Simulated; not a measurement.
**Al: levels along high-symmetry lines**

```xyz
2
Lattice="2.8717 0.0000 0.0000 -1.4359 2.4870 0.0000 0.0000 0.0000 4.6586" Properties=species:S:1:pos:R:3 pbc="T T T"
Al    0.0000    1.6580    1.1647
Al    1.4359    0.8290    3.4940
```

Atoms are numbered in the order listed.

The structure comes from a relaxation in the same program, started in the hcp type, and has space group P6_3/mmc. Whether it is a known phase or the ground state wasn't checked.

These are results of DFT, r2SCAN, all-electron LAPW, scalar-relativistic, not measurements.

Numerical set-up: a Γ-centred 18×18×10 k mesh, Fermi–Dirac smearing of 0.03 eV, basis error target 0.5 meV/atom, no spin polarisation.

Points in fractions of the reciprocal vectors of this cell: Γ (0, 0, 0), M (0.5, 0, 0), K (0.333, 0.333, 0), A (0, 0, 0.5), L (0.5, 0, 0.5), H (0.333, 0.333, 0.5). The path joins them by straight lines in the order Γ–M–K–Γ–A–L–H–A–L; legs that retrace an earlier one aren't tabulated. Energies are in eV from the Fermi level.

Problem. Is there a gap?

Solution. none: bands cross the Fermi level, a metal.

Problem. List the levels between -8 and -1 eV at the symmetry points.

Solution. 
Γ: -4.95, -4.46
M: -5.63, -5.55
K: -3.63 (×2), -3.48
A: none in this range
L: -4.25 (×2), -3.37 (×2)
H: -2.57 (×2), -1.77 (×2)

The run behind this (2 atoms in its input) took 20 s (wall time) on one thread of Intel Xeon Platinum 8488C (Sapphire Rapids). The command was `dft run input.yaml --threads 1 --pin off --max-ram 2048MiB --backend cpu --events-out ev --progress --plain --runs-dir out`. The host was shared with other jobs. The program was a development build.
